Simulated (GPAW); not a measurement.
Wanted: an ASE script for a GPAW 26.7.0 run.

| Item | Value |
| --- | --- |
| Task | single point |
| Functional | LDA |
| Potentials or basis | the program's PAW data sets (release 1.2.1) made for this functional |
| Cutoff | 800 eV |
| Basis | pw |
| k mesh | 5 × 5 × 5 |
| Occupations | gaussian, width 0.05 eV |
| Spin | collinear spin, ferromagnetic start |
| Starting moments | [5.0, 0.0, 0.0, 0.0] μB |
| Hubbard terms | Sm f U = 3 eV |
| Maxiter | 150 |

The structure of SmI3 lies in POSCAR:

```
SmI3
1.0
    0.0000000000      3.7109702700      3.7109702700
    3.7109702700      0.0000000000      3.7109702700
    3.7109702700      3.7109702700      0.0000000000
Sm I
1 3
Direct
    0.0000000000      0.0000000000      0.0000000000
    0.5000000000      0.5000000000      0.5000000000
    0.2500000000      0.2500000000      0.2500000000
    0.7500000000      0.7500000000      0.7500000000
```

The cell comes from a database or a generator and needn't be the stable form of this composition.

One way to write it, as run:

run.py

```python
from ase.dft.bandgap import bandgap
from ase.io import read, write
from ase.units import GPa
from gpaw import GPAW, PW

atoms = read('POSCAR')
atoms.set_initial_magnetic_moments([5.0, 0.0, 0.0, 0.0])

calc = GPAW(mode=PW(800),
            xc='LDA',
            kpts={'size': (5, 5, 5), 'gamma': True},
            occupations={'name': 'methfessel-paxton', 'order': 0, 'width': 0.05},
            setups={'Sm': ':f,3.0'},
            nbands=36,
            convergence={'density': 1e-05, 'energy': 1e-05},
            maxiter=150,
            txt='gpaw.txt')
atoms.calc = calc
energy = atoms.get_potential_energy()
forces = atoms.get_forces()
stress = atoms.get_stress()
calc.write('gs.gpw')
write('result.traj', atoms)
print(f'Energy: {energy:.6f} eV')
print('Forces (eV/A):')
print(forces.round(4))
print('Stress (GPa):', (stress / GPa).round(3))
print('Moments:', calc.get_magnetic_moments().round(3))
print('Fermi level:', round(calc.get_fermi_level(), 4), 'eV')
print(f'Gap: {bandgap(calc)[0]:.4f} eV, direct: {bandgap(calc, direct=True)[0]:.4f} eV')
```

Potentials or basis: the program's PAW data sets (release 1.2.1) made for this functional, pw.

Command:

```bash
$ OMP_NUM_THREADS=1 python run.py
```

It gave:

The pressure is 15.3 GPa and the band gap on the k mesh is none (metal or under the smearing width). The net moment is 5.58 μB per cell and the site moments are Sm +5.56; I -0.08, -0.04 μB.

Caveat: one-centre terms of the f shell are cut off; the magnetic or orbital state may not be the lowest; spin-orbit coupling is left out, which moves the levels of the heavy elements.

It took 2.3 min on 1 thread of Arm Neoverse V1, on a shared host, peak memory 0.32 GiB.
